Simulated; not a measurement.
# SiO2 (P6_3mc) at 4 levels of theory

One geometry, relaxed with PBE+D3(BJ); plane waves with PAW potentials, scalar-relativistic. No spin polarisation. Gaps are the least over mesh and band path; pressure is positive in compression, and isn't given for hybrids.

```cif
data_structure
_symmetry_space_group_name_H-M 'P 1'
_symmetry_Int_Tables_number 1
_cell_length_a 2.6870
_cell_length_b 2.6870
_cell_length_c 9.1695
_cell_angle_alpha 90.000
_cell_angle_beta 90.000
_cell_angle_gamma 120.000
_cell_volume 57.33
loop_
_atom_site_label
_atom_site_type_symbol
_atom_site_fract_x
_atom_site_fract_y
_atom_site_fract_z
_atom_site_occupancy
Si1 Si 0.66667 0.33333 0.10425 1
Si2 Si 0.33333 0.66667 0.60425 1
O1 O 0.33333 0.66667 0.20409 1
O2 O 0.00000 0.00000 0.00446 1
O3 O 0.66667 0.33333 0.70409 1
O4 O 0.00000 0.00000 0.50446 1
```

```
     level  cutoff (eV)   k mesh  gap (eV)  pressure (GPa)
PBE+D3(BJ)          420  12×12×4      6.15             0.0
    r2SCAN          500  12×12×4      7.00            -4.8
     HSE06          420    6×6×2      8.14               -
    PBEsol          420  12×12×4      6.08            -1.5
```

The cell holds layers, chains or molecules whose binding is poorly described in rows without D3.

The cell was found from a structure generator's guess, not taken from experiment.

Wall-clock times with 6 atoms in the input, where recorded: PBE+D3(BJ) cell relaxation, 29 s; PBEsol single point, 55 s; PBE+D3(BJ) single point, 55 s; r2SCAN single point, 68 s; HSE06 single point, 2.5 min. They ran on one thread of AMD EPYC 9R45 (Zen 5). This isn't a like-for-like benchmark. The hosts were shared, so the times are rough. The program was a development build.
